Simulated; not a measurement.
Ti₆Ge₅ at a changed volume: ⁴⁷Ti nuclear quadrupole resonance

Cell: a diffraction structure from the COD, relaxed with PBE at fixed cell and then changed (volume scaled by 1.02, ions relaxed).

```cif
data_Ti6Ge5
_symmetry_space_group_name_H-M 'Ibam'
_symmetry_Int_Tables_number 72
_cell_length_a 8.0067
_cell_length_b 17.0270
_cell_length_c 5.2677
_cell_angle_alpha 90.000
_cell_angle_beta 90.000
_cell_angle_gamma 90.000
loop_
_atom_site_label
_atom_site_type_symbol
_atom_site_symmetry_multiplicity
_atom_site_Wyckoff_symbol
_atom_site_fract_x
_atom_site_fract_y
_atom_site_fract_z
Ti1 Ti 8 j 0.1127 0.1415 0.0000
Ti5 Ti 8 j 0.2420 0.4372 0.0000
Ti9 Ti 8 g 0.5000 0.8084 0.2500
Ge13 Ge 8 j 0.2995 0.2892 0.0000
Ge17 Ge 8 j 0.4025 0.0682 0.0000
Ge21 Ge 4 a 0.0000 0.0000 0.7500
```

One atom of each set is listed; the run and its k-mesh use a cell of 22 atoms with edges of 9.77, 9.77, 9.77 Å.

All values are calculated (DFT, PBE, plane waves and PAW, scalar-relativistic, 420 eV cutoff, Γ-centred 8×8×8 k-points, Fermi–Dirac smearing 0.05 eV), not measured.

⁴⁷Ti: I = 5/2, Q = 302.0 mb (year-2017 value). Static lattice, zero field.

(1) Predict the zero-field ⁴⁷Ti lines of each site.

(2) And for Ti-49 (I = 7/2, Q = 247.0 mb) on Ti9?

## Answers

(1) For I = 5/2 and η = 0 the lines are 3|C_Q|/20 and twice that; η pulls their ratio below 2. At large η the states mix, and weaker lines appear at sums of the main ones; lines under 5 % of the strongest are left out.

```tsv
site	atoms	V_zz (10²¹ V/m²)	C_Q (MHz)	η	line frequencies (MHz)
Ti1	4	2.04	14.9	0.54	2.85, 4.26
Ti5	4	-2.45	-17.9	0.65	3.72, 5.01
Ti9	4	-3.10	-22.6	0.89	5.56, 6.10, 11.7
```

(2) C_Q scales with Q to -18.5 MHz, with lines at 2.44, 3.25, 3.63 MHz.

With no gap above 0.1 eV, as in a metal, the gradients converge slowly in k; expect changes of a tenth or more on a denser mesh.

Cost: a run of the calculation behind this (22 atoms in its input) needed 4.1 min of wall time on 4 threads of Arm Neoverse V1, with a peak memory of 5 GiB. Command: `dft run input.yaml --threads 4 --pin off --max-ram 8192MiB --backend cpu --events-out ev --progress --plain --runs-dir out`. The host was shared with other jobs. The program was a development build.
